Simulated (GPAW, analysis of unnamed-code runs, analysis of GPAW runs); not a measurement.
# Ti on the Ga site in GaAs: charge-transition level, PBEsol (GPAW)

Aim: the charge-transition level of the Ti on the Ga site in GaAs, to be set beside the measurement. Set-up: PBEsol, plane waves 500 eV, 32-site cell, PBEsol lattice, k: the single point 1/4 1/4 1/4 then 2x2x2 shifted, dielectric constants 10.9 and 12.9 (handbook). The model is a cell of 32 host atoms with 1 Ga taken out and 1 Ti put in. The level is the Fermi energy at which two charge states have equal formation energy, after a correction for the images of the charge. A local or semilocal functional is the cheapest first rung.

**The experiment.** (+1/0) level below the conduction-band bottom: 0.9 eV, by DLTS; Ti(4+/3+) donor level, value from Fig. 2 (“Band-Edge Hydrostatic Deformation Potentials in III-V Semiconductors”, 1987, D. D. Nolte, W. Walukiewicz, and E. E. Haller).

Calculated with GPAW 26.7.0; GPAW plane-wave PAW DFT, PBEsol; relaxation of all atoms of a defect supercell.

**1. The starting structure**

The cell holds 32 atoms: 15 Ga, 1 Ti and 16 As. Its edges and angles: a = 9.848 Å, b = 9.848 Å, c = 9.848 Å, α = 109.5°, β = 109.5°, γ = 109.5°. It derives from GaAs (space group F-43m). Nearest the centre at fractional (0.250, 0.500, 0.250): Ti7 at 0.05 Å, As19 at 2.44 Å, As23 at 2.45 Å, As22 at 2.50 Å, As28 at 2.50 Å, Ga10 at 3.97 Å, Ga1 at 3.97 Å, Ga12 at 4.00 Å. The cell carries charge +1.

The host's primitive cell comes from a first run (GPAW plane-wave PAW DFT, PBEsol; relaxation of cell and atoms of a defect-free cell): vectors of 4.020, 4.020 and 4.020 Å. That is 22.98 Å³ an atom, 1.7 % over the diffraction cell's volume. The supercell is built on it.

**2. Relaxation, charge +1**

Every later number rests on the structure around the defect, so the atoms are relaxed at the host's lattice first.

run.py

```python
import numpy as np
from ase.io import read, write
from ase.parallel import parprint, world
from gpaw import GPAW, PW
from gpaw import setup_paths
from ase.optimize import BFGS

setup_paths.insert(0, '.')
atoms = read('POSCAR')
calc = GPAW(mode=PW(500),
            xc='PBEsol',
            kpts=[[0.25, 0.25, 0.25]],
            charge=1,
            occupations={'name': 'fermi-dirac', 'width': 0.01},
            nbands=76,
            convergence={'density': 1e-05, 'forces': 0.001},
            maxiter=150,
            symmetry='off',
            txt='gpaw.txt')
atoms.calc = calc
opt = BFGS(atoms, trajectory='relax.traj', logfile='-')
done = opt.run(fmax=0.02, steps=80)
parprint('Converged:', done)
energy = atoms.get_potential_energy()
forces = atoms.get_forces()
parprint(f'Energy: {energy:.6f} eV, largest force {np.linalg.norm(forces, axis=1).max():.4f} eV/A')
calc.write('gs.gpw')
write('final.xyz', atoms)
for s in range(calc.get_number_of_spins()):
    parprint('Levels (eV), spin', s, calc.get_eigenvalues(kpt=0, spin=s)[-16:].round(3))
```

POSCAR

```
Ga Ti Ga As
 1.0000000000000000
    -5.6857970252916630    5.6857970252916497   -5.6857970252916594
     5.6857970252916621    5.6857970252916443    5.6857970252916399
     5.6857970252916736   -5.6857970252916434   -5.6857970252916541
 Ga  Ti  Ga  As 
   6   1   9  16
Direct
  0.0042177621793729  0.0058172847048543  0.0020437427804120
  0.0009241958467259  0.2485579688925224  0.7451385779459518
 -0.0024600604382828  0.4987754292331982  0.5034346850078839
 -0.0032071981856300  0.7529828643345482  0.2494546349889450
  0.2496685665357912  0.0022473666938122  0.7551694292719757
  0.2453363857195168  0.2454154240621765  0.4943160001939965
  0.2530377142347491  0.4982434686080195  0.2536034208362620
  0.2482575957984000  0.7532594182466510 -0.0024246857584860
  0.4944228388760675 -0.0015590005016357  0.4956985594288600
  0.4966240956037562  0.2528342000958017  0.2498611866068845
  0.4960447307436927  0.5004240303931516 -0.0043740586929463
  0.5016380151688716  0.7460870899423577  0.7472204796784708
  0.7486917918783169  0.0030016382883966  0.2541361382882799
  0.7440428311885672  0.2485652646972669 -0.0024617796514816
  0.7533128007933806  0.5022581019496202  0.7561159543196621
  0.7534070220328482  0.7495320164772485  0.4972584929848868
  0.0051138909626788  0.0047525872671011  0.7553031343866190
 -0.0032128363940233  0.2508652219265239  0.4955479321921023
  0.0018526047563154  0.5024421917361036  0.2468005593052315
 -0.0061300113179737  0.7477838640969687 -0.0030741860926747
  0.2539892026318134 -0.0018534391757694  0.5021282231235837
  0.2463867891498246  0.2439722748038342  0.2456747801368084
  0.2537614746279951  0.4979183896492027  0.0021056013851400
  0.2513885925651073  0.7531045730038189  0.7558940632691629
  0.5009180743404995  0.0049034404087502  0.2491733150706853
  0.4966938632102870  0.2445886338808988 -0.0053419810703051
  0.4940426234860371  0.4963402913777302  0.7480999611172393
  0.5060025465327562  0.7516115407670857  0.5027382290377789
  0.7444157906629751 -0.0007089366794982 -0.0031611425934056
  0.7540509452306998  0.2520772604196871  0.7481911472330810
  0.7550917865498635  0.5018769761460963  0.5051681433534437
  0.7455595168794010  0.7444781048303653  0.2483945069852131
```

The run is started by

```sh
$ gpaw-setup -f PBEsol As Ga Ti
$ OMP_NUM_THREADS=1 mpirun -n 8 gpaw python run.py > stdout
```

The log of the run:

```text
__  _  _
 | _ |_)|_||  |
 |__||  | ||/\| - 26.7.0

Input parameters:
  mode=PW(ecut=500.0),
  charge=1,
  convergence={'density': 1e-05, 'forces': 0.001},
  kpts=KPoints(kpts=array([[0.25, 0.25, 0.25]])),
  maxiter=150,
  nbands=76,
  occupations=Occupations(name='fermi-dirac', width=0.01),
  symmetry=Symmetry(point_group=False, time_reversal=False),
  xc=XC(name='PBEsol')

Diagonalizing LCAO Hamiltonian
Converting LCAO to pw mode

                                 As
                               Ga

                                    Ga
                          As
                       Ga      As
                            ATi
                   As            As
                Ga  Ga        Ga  Ga
                        As             As
                      Ga            Ga
            As            As  As
                 As        Ga
               Ga            GaAGa
                       As
                    Ga
                        As  As
                          Ga

Atoms  # Å, Bohr magnetons
|    | symbol |         x |         y |         z |    initial magnetic moments |
|----|--------|-----------|-----------|-----------|-----------------------------|
|  0 |     Ga |  0.020715 |  0.045437 | -0.002526 | ( 0.0000,  0.0000,  0.0000) |
|  1 |     Ga |  5.644702 | -2.818202 | -2.828711 | ( 0.0000,  0.0000,  0.0000) |
|  2 |     Ga |  5.712351 | -0.040479 | -0.012504 | ( 0.0000,  0.0000,  0.0000) |
|  3 |     Ga |  5.717892 |  2.844724 |  2.881195 | ( 0.0000,  0.0000,  0.0000) |
|  4 |     Ga |  2.886953 | -2.861397 | -5.700527 | ( 0.0000,  0.0000,  0.0000) |
|  5 |     Ga |  2.811030 | -0.020265 | -2.810131 | ( 0.0000,  0.0000,  0.0000) |
|  6 |     Ti |  2.836128 |  2.829695 | -0.047747 | ( 0.0000,  0.0000,  0.0000) |
|  7 |     Ga |  2.857552 |  5.708209 |  2.885124 | ( 0.0000,  0.0000,  0.0000) |
|  8 |     Ga | -0.001611 | -0.016118 | -5.638493 | ( 0.0000,  0.0000,  0.0000) |
|  9 |     Ga |  0.034520 |  2.840608 | -2.806800 | ( 0.0000,  0.0000,  0.0000) |
| 10 |     Ga |  0.000030 |  5.690589 |  0.049770 | ( 0.0000,  0.0000,  0.0000) |
| 11 |     Ga |  5.638432 |  2.845768 | -2.858656 | ( 0.0000,  0.0000,  0.0000) |
| 12 |     Ga | -2.794876 |  2.829010 | -5.684809 | ( 0.0000,  0.0000,  0.0000) |
| 13 |     Ga | -2.831182 |  5.657765 | -2.803188 | ( 0.0000,  0.0000,  0.0000) |
| 14 |     Ga |  2.871676 |  2.839799 | -5.726568 | ( 0.0000,  0.0000,  0.0000) |
| 15 |     Ga |  2.805278 |  5.718095 | -2.849343 | ( 0.0000,  0.0000,  0.0000) |
| 16 |     As |  4.292446 | -4.238402 | -4.296555 | ( 0.0000,  0.0000,  0.0000) |
| 17 |     As |  4.262221 | -1.409484 | -1.372949 | ( 0.0000,  0.0000,  0.0000) |
| 18 |     As |  4.249509 |  1.464060 |  1.442993 | ( 0.0000,  0.0000,  0.0000) |
| 19 |     As |  4.269122 |  4.234372 |  4.304080 | ( 0.0000,  0.0000,  0.0000) |
| 20 |     As |  1.400330 | -1.421406 | -4.309668 | ( 0.0000,  0.0000,  0.0000) |
| 21 |     As |  1.383128 |  1.391225 | -1.410585 | ( 0.0000,  0.0000,  0.0000) |
| 22 |     As |  1.400199 |  4.261927 |  1.376255 | ( 0.0000,  0.0000,  0.0000) |
| 23 |     As |  7.150515 |  1.413484 | -1.445205 | ( 0.0000,  0.0000,  0.0000) |
| 24 |     As | -1.403490 |  1.459250 | -4.236987 | ( 0.0000,  0.0000,  0.0000) |
| 25 |     As | -1.463793 |  4.245155 | -1.403046 | ( 0.0000,  0.0000,  0.0000) |
| 26 |     As |  4.266609 |  1.377572 | -4.240480 | ( 0.0000,  0.0000,  0.0000) |
| 27 |     As |  4.254950 |  4.292071 | -1.461985 | ( 0.0000,  0.0000,  0.0000) |
| 28 |     As | -4.254602 |  4.246540 | -4.218654 | ( 0.0000,  0.0000,  0.0000) |
| 29 |     As |  1.399943 |  1.466578 | -7.108183 | ( 0.0000,  0.0000,  0.0000) |
| 30 |     As |  1.432556 |  4.274586 | -4.312012 | ( 0.0000,  0.0000,  0.0000) |
| 31 |     As |  1.406172 |  7.059731 | -1.418469 | ( 0.0000,  0.0000,  0.0000) |

Unit cell  # Å
| periodic |         x |         y |         z |  lengths |     angles |
|----------|-----------|-----------|-----------|----------|------------|
|      yes | -5.685797 |  5.685797 | -5.685797 | 9.848089 | 109.471221 |
|      yes |  5.685797 |  5.685797 |  5.685797 | 9.848089 | 109.471221 |
|      yes |  5.685797 | -5.685797 | -5.685797 | 9.848089 | 109.471221 |

Number of symmetries: 1
Symmetry operations  # r_c * U_cc + t_c -> r_c
|   | kind |            matrix            |
|---|------|------------------------------|
| 0 |  E   |  1, 0, 0,  0, 1, 0,  0, 0, 1 |

BZ-sampling:
  Number of BZ points: 1
  Number of IBZ points: 1

K-points  # in reciprocal-cell coordinates
|   |                                coordinates |     weight |
|---|--------------------------------------------|------------|
| 0 | (  0.25000000,   0.25000000,   0.25000000) | 1.00000000 |

Plane wave coefficients: 18720
Cutoff: 500.0 eV

Spin-components: 1 (collinear spins)
Bands:           76
Projectors:      161
Spin-degeneracy: 2
Datatype:        complex128

Density:
  Valence electrons: 137.0
  Components: 1
  Grid points: [54 54 54]
  Charge: 1.0  # |e|

Potential:
  Grid points: [54 54 54]

species:
  Ga:
    name:    Gallium
    Z:       31.0
    valence: 3
    core:    28
    charge:  0.0  # [|e|]
    compensation charges:
      type: gauss
      rc: 0.37  # [Å]
      lmax: 2
    cutoffs:
      filter: 2.06  # [Å]
      core: 4.17  # [Å]
    projectors
    | kind |    occ | energy [eV] | rcut [Å] |
    |------|--------|-------------|----------|
    |   4s |  2.000 |      -8.959 |    1.164 |
    |   4p |  1.000 |      -2.572 |    1.164 |
    |    s |        |      18.252 |    1.164 |
    |    p |        |      24.640 |    1.164 |
    |    d |        |       0.000 |    1.164 |

    Using partial waves for Ga as LCAO basis

  Ti:
    name:    Titanium
    Z:       22.0
    valence: 12
    core:    10
    charge:  0.0  # [|e|]
    compensation charges:
      type: gauss
      rc: 0.38  # [Å]
      lmax: 2
    cutoffs:
      filter: 2.23  # [Å]
      core: 1.02  # [Å]
    projectors
    | kind |    occ | energy [eV] | rcut [Å] |
    |------|--------|-------------|----------|
    |   3s |  2.000 |     -62.441 |    1.270 |
    |   4s |  2.000 |      -4.477 |    1.270 |
    |   3p |  6.000 |     -38.776 |    1.058 |
    |   4p |  0.000 |      -1.449 |    1.058 |
    |   3d |  2.000 |      -4.275 |    1.058 |
    |    d |        |      22.937 |    1.058 |

    Using partial waves for Ti as LCAO basis

  As:
    name:    Arsenic
    Z:       33.0
    valence: 5
    core:    28
    charge:  0.0  # [|e|]
    compensation charges:
      type: gauss
      rc: 0.33  # [Å]
      lmax: 2
    cutoffs:
      filter: 1.87  # [Å]
[...]
|  6 |     Ti |  2.845117 |  2.842021 |  0.004437 | ( 0.0000,  0.0000,  0.0000) |
[...]
Unit cell  # Å
| periodic |         x |         y |         z |  lengths |     angles |
|----------|-----------|-----------|-----------|----------|------------|
|      yes | -5.685797 |  5.685797 | -5.685797 | 9.848089 | 109.471221 |
|      yes |  5.685797 |  5.685797 |  5.685797 | 9.848089 | 109.471221 |
|      yes |  5.685797 | -5.685797 | -5.685797 | 9.848089 | 109.471221 |

Initialization done in: 0.447 s

convergence criteria:
- Maximum integral of absolute [dens]ity change: 1e-05 electrons / valence electron
- Maximum change in the atomic [forces] across last 2 cycles: 0.001 eV/Ang OR
Maximum error relative to the maximum force is below inf
- Maximum [total energy] change in last 3 cyles: 0.0005 eV / valence electron
- Maximum integral of absolute [eigenst]ate change: 4e-08 eV^2 / valence electron
maximum number of iterations: 150

SCF iterations
|iter     | |      energy | eigst |  dens |force |
|---------|-|-------------|-------|-------|------|
|iter:   1| | -151.182383c| -4.86 |       |      |
[...]
|iter:   4| | -151.182255c| -6.47 | -3.77 |      |
|iter:   5| | -151.182258c| -6.24 | -4.08 |      |
|iter:   6| | -151.182253c| -6.60 | -4.14 |      |
|iter:   7| | -151.182253c| -7.50c| -4.49 |      |
|iter:   8| | -151.182253c| -8.24c| -4.95 |      |
|iter:   9| | -151.182253c| -8.74c| -5.25c|-1.60 |
|iter:  10| | -151.182253c| -9.27c| -5.77c|-4.10c|

Converged in 10 steps
SCF loop duration: 8.730 s (0.873 s/step)
Energy contributions relative to reference atoms: (reference = -1799215.367818)

Energy contributions:
  Kinetic:         337.029209
  Coulomb:        -311.600130
  Zero:              0.133602
  External:          0.000000
  Xc:             -176.744934
  Entropy:          -0.000000
  Spinorbit:         0.000000
  ----------------------------
  Free energy:    -151.182253
  Extrapolated:   -151.182253

dipole moment: (-26.028173, 31.686344, -162.397414)  # |e|*Ang

Fermi level: 4.366
Eigenvalues  # (at kpt = [0.250, 0.250, 0.250])
| band index |      eig [eV] | occ [0-2] |
|------------|---------------|-----------|
[...]
|        ... |               |           |
[...]
Gap: 1.184 eV
Transition (v -> c):
  (s=0, k=0, n=67, [0.25, 0.25, 0.25]) -> (s=0, k=0, n=68, [0.25, 0.25, 0.25])
No difference between direct/indirect transitions

Forces  # eV/Ang
|        x |        y |        z |
|----------|----------|----------|
[...]
As
                               Ga

                                    Ga
                          As
                       Ga
                            ATi As
                   As            As
                Ga  Ga        Ga  Ga
                        As             As
                      Ga            Ga
            As            As  As
                           Ga
               GaAs          Ga Ga
                       As
                    Ga
                        As  As
                          Ga

Atoms  # Å, Bohr magnetons
|    | symbol |         x |         y |         z |    initial magnetic moments |
|----|--------|-----------|-----------|-----------|-----------------------------|
[...]
|  6 |     Ti |  2.844704 |  2.842016 |  0.004785 | ( 0.0000,  0.0000,  0.0000) |
[...]
|  8 |     Ga |  0.014757 |  0.010528 | -5.665803 | ( 0.0000,  0.0000,  0.0000) |
|  9 |     Ga | -0.008786 |  2.861574 | -2.850578 | ( 0.0000,  0.0000,  0.0000) |
| 10 |     Ga | -0.008761 |  5.698950 | -0.009054 | ( 0.0000,  0.0000,  0.0000) |
| 11 |     Ga |  5.696709 |  2.824762 | -2.849476 | ( 0.0000,  0.0000,  0.0000) |
| 12 |     Ga | -2.840149 |  2.838616 | -5.675825 | ( 0.0000,  0.0000,  0.0000) |
| 13 |     Ga | -2.860122 |  5.672003 | -2.826471 | ( 0.0000,  0.0000,  0.0000) |
| 14 |     Ga |  2.842471 |  2.841969 | -5.678663 | ( 0.0000,  0.0000,  0.0000) |
| 15 |     Ga |  2.828581 |  5.703072 | -2.852660 | ( 0.0000,  0.0000,  0.0000) |
[...]
| 24 |     As | -1.420444 |  1.427160 | -4.259286 | ( 0.0000,  0.0000,  0.0000) |
| 25 |     As | -1.424453 |  4.263894 | -1.415111 | ( 0.0000,  0.0000,  0.0000) |
| 26 |     As |  4.260003 |  1.421882 | -4.266013 | ( 0.0000,  0.0000,  0.0000) |
| 27 |     As |  4.261748 |  4.263906 | -1.416032 | ( 0.0000,  0.0000,  0.0000) |
| 28 |     As | -4.261135 |  4.254049 | -4.262445 | ( 0.0000,  0.0000,  0.0000) |
| 29 |     As |  1.425210 |  1.424638 | -7.095249 | ( 0.0000,  0.0000,  0.0000) |
| 30 |     As |  1.425873 |  4.263409 | -4.267699 | ( 0.0000,  0.0000,  0.0000) |
| 31 |     As |  1.426591 |  7.114810 | -1.410899 | ( 0.0000,  0.0000,  0.0000) |

Unit cell  # Å
| periodic |         x |         y |         z |  lengths |     angles |
|----------|-----------|-----------|-----------|----------|------------|
|      yes | -5.685797 |  5.685797 | -5.685797 | 9.848089 | 109.471221 |
|      yes |  5.685797 |  5.685797 |  5.685797 | 9.848089 | 109.471221 |
|      yes |  5.685797 | -5.685797 | -5.685797 | 9.848089 | 109.471221 |

Initialization done in: 0.451 s

convergence criteria:
- Maximum integral of absolute [dens]ity change: 1e-05 electrons / valence electron
- Maximum change in the atomic [forces] across last 2 cycles: 0.001 eV/Ang OR
Maximum error relative to the maximum force is below inf
- Maximum [total energy] change in last 3 cyles: 0.0005 eV / valence electron
- Maximum integral of absolute [eigenst]ate change: 4e-08 eV^2 / valence electron
maximum number of iterations: 150

SCF iterations
|iter     | |      energy | eigst |  dens |force |
|---------|-|-------------|-------|-------|------|
|iter:   1| | -151.182438c| -5.58 |       |      |
|iter:   2| | -151.182431c| -6.85 | -3.67 |      |
|iter:   3| | -151.182410c| -6.62 | -3.73 |      |
|iter:   4| | -151.182407c| -6.92 | -4.06 |      |
|iter:   5| | -151.182407c| -6.84 | -4.41 |      |
|iter:   6| | -151.182406c| -7.32 | -4.47 |      |
|iter:   7| | -151.182406c| -7.94c| -4.81 |      |
|iter:   8| | -151.182406c| -8.06c| -5.22c|-1.80 |
|iter:   9| | -151.182406c| -9.06c| -5.58c|-3.69c|

Converged in 9 steps
SCF loop duration: 7.756 s (0.862 s/step)
Energy contributions relative to reference atoms: (reference = -1799215.367818)

Energy contributions:
  Kinetic:         337.028081
  Coulomb:        -311.599188
  Zero:              0.133588
  External:          0.000000
  Xc:             -176.744887
  Entropy:          -0.000000
  Spinorbit:         0.000000
  ----------------------------
  Free energy:    -151.182406
  Extrapolated:   -151.182406

dipole moment: (-26.023799, 31.749047, -162.319492)  # |e|*Ang

Fermi level: 4.366
Eigenvalues  # (at kpt = [0.250, 0.250, 0.250])
| band index |      eig [eV] | occ [0-2] |
|------------|---------------|-----------|
[...]
|        ... |               |           |
[...]
|         68 |         5.220 |     0.000 |
|         69 |         5.221 |     0.000 |
|         70 |         6.027 |     0.000 |
|         71 |         6.029 |     0.000 |
|         72 |         6.031 |     0.000 |
|         73 |         6.208 |     0.000 |
|         74 |         6.209 |     0.000 |
|         75 |         6.210 |     0.000 |

Gap: 1.184 eV
Transition (v -> c):
  (s=0, k=0, n=67, [0.25, 0.25, 0.25]) -> (s=0, k=0, n=68, [0.25, 0.25, 0.25])
No difference between direct/indirect transitions

Forces  # eV/Ang
|        x |        y |        z |
|----------|----------|----------|
[...]
| -0.00119 | -0.01221 | -0.00767 |  # As  24
| -0.00736 | -0.00407 |  0.00875 |  # As  25
| -0.00246 |  0.01210 |  0.00293 |  # As  26
| -0.00168 |  0.00032 | -0.00256 |  # As  27
| -0.00021 |  0.01091 |  0.00107 |  # As  28
|  0.00840 |  0.00205 |  0.00127 |  # As  29
|  0.00891 | -0.00290 |  0.00506 |  # As  30
|  0.01025 | -0.00003 | -0.00297 |  # As  31

# Writing to gs.gpw (mode='')
```

Elapsed: 2.6 min, on 8 MPI ranks of Arm Neoverse V2, shared host; peak memory 2 GiB.

(Continued in part 2 of 4.)

[Logs are printed without paths, hosts, clocks, repeated set-up lines and the standing remarks that a program may print on its own settings, such as how far it seeks lower states.]

[Hosts, paths, dates, database ids (printed as entryN), source tags and the programs' standing remarks are cut or masked in the printed files.]

[For some hosts the program warned that the k-mesh of the response run may be too coarse for force constants and the static dielectric constant; such warnings are not shown here.]
